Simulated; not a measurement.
Level of theory: DFT PBE, scalar-relativistic, plane waves, PAW. The final run on the 8-atom cell used 420 eV, a Γ-centred 8×8×8 mesh, 0.02 eV smearing and no spin polarisation.

Formation energies are uncorrected and count from the elements' standard states at the same level.

Problem. Find a candidate cubic semiconductor that holds Cd and 2 more elements, with a gap near 0.5 eV, a formation energy near −1.19 eV/atom and a density near 3.47 g/cm³, in a cell of 8 atoms.

Solution. Mg₃CdS₄, space group Pm-3m (No. 221). Around Mg lie 6 S at 2.66 Å; Cd has 6 S at 2.66 Å; S on a site of symmetry 4/mmm is surrounded by 2 Cd at 2.66 Å and 4 Mg at 2.66 Å; S on a site of symmetry m-3m has 6 Mg at 2.66 Å.

Space group Pm-3m (No. 221). a = 5.313 Å, b = 5.313 Å, c = 5.313 Å, α = 90.00°, β = 90.00°, γ = 90.00°
```csv
atom,site,symmetry,x,y,z
Mg,3c,4/mm.m,0.5000,0.0000,0.5000
Cd,1a,m-3m,0.0000,0.0000,0.0000
S,3d,4/mm.m,0.0000,0.5000,0.0000
S,1b,m-3m,0.5000,0.5000,0.5000
```

| Quantity | Value |
| --- | --- |
| Volume per atom | 18.75 Å³ |
| Density | 3.47 g/cm³ |
| Energy over the elements | −1.191 eV/atom |
| Gap on the 8×8×8 mesh of the 8-atom cell | 0.52 eV |

It was reached by relaxing an invented guess, and it needn't be the stable form of this composition. Other answers may fit too; this one was computed.

Kohn–Sham gaps at this level usually fall short of measured ones. The reference form of S is held partly by dispersion forces, which this level lacks. A structure relaxed within its symmetry needn't be a true minimum. Another cell of Mg3CdS4 relaxed alike, in P-4m2, lies 44 meV/atom lower, so this cell isn't the stable form at this level.

Wall-clock times with 8 atoms in the input, where recorded: PBE single point, 10 s; PBE cell relaxation (3 runs), 49 s to 1.9 min each. They ran on one thread of Intel Xeon at 2.5 GHz (Skylake/Cascade Lake). Launch command: `dft run input.yaml --threads 1 --pin off --max-ram 2560MiB --backend cpu --events-out ev --progress --plain --runs-dir out`. Each time covers all that its run computed. The hosts were shared, and the program was a development build.
